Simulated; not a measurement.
All numbers below come from DFT PBE, scalar-relativistic, plane waves, PAW. Settings: cutoff 420 eV, Γ-centred meshes spaced at most about 0.3 Å⁻¹ (2π included), Gaussian smearing. No spin polarisation in the final relaxations.

All energies are static (0 K, no zero-point motion). All come from trial cells, and lower structures may exist.

Question: These unrelaxed guesses for Hf₂SnSe₆ are each relaxed within their symmetry. Order them by the energy at which they end, lowest first.
A.

```
Hf Sn Se
1.0
     3.32567    1.92008    6.18294
    -3.32567    1.92008    6.18294
     0.00000   -3.84015    6.18294
Hf Sn Se
2 1 6
Direct
  0.66667 0.66667 0.66667
  0.33333 0.33333 0.33333
  0.00000 0.00000 0.00000
  0.25033 0.91700 0.58367
  0.91700 0.58367 0.25033
  0.58367 0.25033 0.91700
  0.08300 0.41633 0.74967
  0.74967 0.08300 0.41633
  0.41633 0.74967 0.08300
```

B.

```
Hf Sn Se
1.0
     3.76982    0.00000    0.00000
    -1.88491    3.26476    0.00000
     0.00000    0.00000   19.24735
Hf Sn Se
2 1 6
Direct
  0.00000 0.00000 0.83333
  0.00000 0.00000 0.16667
  0.00000 0.00000 0.50000
  0.66667 0.33333 0.08615
  0.66667 0.33333 0.41948
  0.66667 0.33333 0.75282
  0.33333 0.66667 0.91385
  0.33333 0.66667 0.24718
  0.33333 0.66667 0.58052
```

Answer: B (ends in P-3m1, 0 meV/atom), A (ends in R-3, 48 meV/atom).

No dispersion correction is applied, so the spacing and binding between layers, chains or molecules are poorly described (P-3m1, R-3), and this can change margins and order among such cells. Spin–orbit coupling, which can matter for Hf, is left out. Cells relaxed within their symmetry can be saddle points. Some types were kept out of the candidates beforehand, so the set may lack a known form.

Cost: of two of the runs behind this (PBE cell relaxation; inputs of 9 atoms), the shorter took 4.9 min of wall time and the longer 17 min, on one thread of Arm Neoverse N1. Launch command: `dft run input.yaml --threads 1 --pin off --max-ram 2560MiB --backend cpu --events-out ev --progress --plain --runs-dir out`. The hosts were shared, and the program was a development build.
